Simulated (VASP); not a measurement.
**VASP 6.6.1 run: BaO**

INCAR

```
LASPH = .TRUE.
LWAVE = .FALSE.
SIGMA = 0.02
ISIF = 2
AMIX = 0.4
GGA = AM
LCHARG = .FALSE.
IMIX = 1
NBANDS = 15
EDIFF = 1E-7
IBRION = -1
PREC = Accurate
NSW = 0
ENCUT = 520
ISMEAR = -1
NELM = 120
LREAL = .FALSE.
```

KPOINTS

```
KPOINTS created by Atomic Simulation Environment
0
Gamma
8 8 8
0 0 0
```

POSCAR

```
Ba O
 1.0000000000000000
     0.0000000000000000    2.7589145524999998    2.7719426830999998
     2.7589145524999998    0.0000000000000000    2.7719426830999998
     2.7589145524999998    2.7589145524999998    0.0000000000000000
 Ba  O
   1   1
Cartesian
  0.0000000000000000  0.0000000000000000  0.0000000000000000
  2.7589145524999998  2.7589145524999998  2.7719426830999998
```

The recommended PBE PAW datasets give the neutral cell 16 valence electrons.

Command

```
mpirun -np 1 vasp_std
```

Question: How does this run end, and what does it give?

Answer: It converged. Results: gap between bands v and c on the k mesh 1.92 eV; least direct gap on the k mesh 1.92 eV; pressure 1.2 GPa. Band v is the last that the valence electrons fill when counted band by band, and c is the next.

OSZICAR

```
N       E                     dE             d eps       ncg     rms          rms(c)
DAV:   1     0.779594079879E+02    0.77959E+02   -0.77882E+03  1770   0.981E+02
DAV:   2    -0.106060988619E+02   -0.88566E+02   -0.78101E+02  2521   0.201E+02
DAV:   3    -0.141959125052E+02   -0.35898E+01   -0.35667E+01  2215   0.407E+01
DAV:   4    -0.142363345475E+02   -0.40422E-01   -0.40407E-01  2176   0.439E+00
DAV:   5    -0.142371422320E+02   -0.80768E-03   -0.80768E-03  2184   0.533E-01    0.903E+00
DAV:   6    -0.121722338459E+02    0.20649E+01   -0.75652E+00  1875   0.204E+01    0.621E+00
DAV:   7    -0.119891696889E+02    0.18306E+00   -0.97847E-01  1980   0.757E+00    0.178E+00
DAV:   8    -0.119330625075E+02    0.56107E-01   -0.17164E-01  2204   0.333E+00    0.174E+00
DAV:   9    -0.119278473706E+02    0.52151E-02   -0.42229E-02  1980   0.164E+00    0.658E-01
DAV:  10    -0.119276541139E+02    0.19326E-03   -0.76794E-03  2176   0.722E-01    0.563E-01
...
DAV:  19    -0.119311095654E+02   -0.12149E-04   -0.35105E-06  1903   0.127E-02    0.811E-03
DAV:  20    -0.119311157712E+02   -0.62058E-05   -0.18083E-06  1910   0.898E-03    0.545E-03
DAV:  21    -0.119311189323E+02   -0.31610E-05   -0.92767E-07  1875   0.639E-03    0.368E-03
DAV:  22    -0.119311205372E+02   -0.16049E-05   -0.47598E-07  1860   0.454E-03    0.251E-03
DAV:  23    -0.119311213497E+02   -0.81248E-06   -0.24380E-07  1860   0.324E-03    0.172E-03
DAV:  24    -0.119311217593E+02   -0.40967E-06   -0.12306E-07  1661   0.231E-03    0.119E-03
DAV:  25    -0.119311219647E+02   -0.20534E-06   -0.65313E-08  1466   0.169E-03    0.825E-04
DAV:  26    -0.119311220672E+02   -0.10248E-06   -0.35272E-08  1396   0.124E-03    0.576E-04
DAV:  27    -0.119311221180E+02   -0.50862E-07   -0.17406E-08  1396   0.884E-04
   1 F= -.11931122E+02 E0= -.11931122E+02  d E =-.358659E-11
```

Standard output (part)

```
POSCAR found type information on POSCAR BaO
 POSCAR found :  2 types and       2 ions
 LDA part: xc-table for (Slater+PW92), standard interpolation
 POSCAR, INCAR and KPOINTS ok, starting setup
 WAVECAR not read
 entering main loop
```

On sound settings PBE gives a gap of 1.94 eV on its mesh and a pressure of 3.6 GPa for the intended cell.

The VASP run behind this (2 atoms in its input) needed 33 s of wall time on one MPI rank of Intel Xeon 6975P-C. The host was shared, so the time is rough.
